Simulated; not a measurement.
Level of theory: DFT PBE, scalar-relativistic, plane waves, PAW. All cells share a 420 eV cutoff and Γ-centred k meshes spaced at most about 0.3 Å⁻¹ (about 0.25 or finer for metals, 2π included). No spin polarisation.

These are static total energies at zero pressure.

Compare these two cells of Hf2Ti2Ge3, each relaxed at this level.

A.

```
CELL_PARAMETERS angstrom
-1.75242 1.75242 10.13562
1.75242 -1.75242 10.13562
1.75242 1.75242 -10.13562
ATOMIC_POSITIONS crystal
Hf 0.29408 0.29408 0.00000
Hf 0.70592 0.70592 0.00000
Ti 0.56563 0.56563 0.00000
Ti 0.43437 0.43437 0.00000
Ge 0.86225 0.86225 0.00000
Ge 0.13775 0.13775 0.00000
Ge 0.00000 0.00000 0.00000
```

B.

```
CELL_PARAMETERS angstrom
-1.74072 1.74072 10.18759
1.74072 -1.74072 10.18759
1.74072 1.74072 -10.18759
ATOMIC_POSITIONS crystal
Hf 0.57129 0.57129 0.00000
Hf 0.42871 0.42871 0.00000
Ti 0.28884 0.28884 0.00000
Ti 0.71116 0.71116 0.00000
Ge 0.84443 0.84443 0.00000
Ge 0.15557 0.15557 0.00000
Ge 0.00000 0.00000 0.00000
```

Problem. Which arrangement of the elements on these sites is preferred, and by what margin?

Solution. B is lower, by 41 meV/atom. The two share one framework of sites and differ in which element sits where. A has space group I4/mmm (No. 139), 17.8 Å³/atom and no gap on its mesh; B has space group I4/mmm (No. 139), 17.6 Å³/atom and no gap. Counting Ge atoms around Hf and Ti (those within 1.25 times the shortest such distance or 1.15 times the sum of covalent radii, 1.27 where that leaves under three; a plus sign parts nearer from farther groups), A has Hf 4+1, Ti 8 and B has Hf 8, Ti 5. In A, around Hf lie 4 Ge at 2.84 Å, 1 Ti at 2.84 Å, 4 Hf at 3.06 Å, 1 Ge at 3.17 Å and 4 Hf at 3.50 Å; around Ti lie 1 Ti at 2.66 Å, 8 Ge at 2.81–2.88 Å, 1 Hf at 2.84 Å and 4 Ti at 3.50 Å; around Ge on a site of symmetry 4mm lie 1 Ge at 2.79 Å, 4 Hf at 2.84 Å, 4 Ti at 2.88 Å, 1 Hf at 3.17 Å and 4 Ge at 3.50 Å; 1 more site not described. In B, around Hf lie 1 Ti at 2.85 Å, 8 Ge at 2.86–3.00 Å, 1 Hf at 2.91 Å and 4 Hf at 3.48 Å; Ti is surrounded by 5 Ge at 2.71–2.72 Å, 1 Hf at 2.85 Å, 4 Ti at 2.93 Å and 4 Ti at 3.48 Å; Ge on a site of symmetry 4mm is surrounded by 5 Ti at 2.71–2.72 Å, 4 Hf at 3.00 Å, 1 Ge at 3.17 Å and 4 Ge at 3.48 Å; 1 more site not described. Both come from invented guesses.

Spin–orbit coupling, which can matter for Hf, is left out. Cells relaxed within their symmetry can be saddle points.
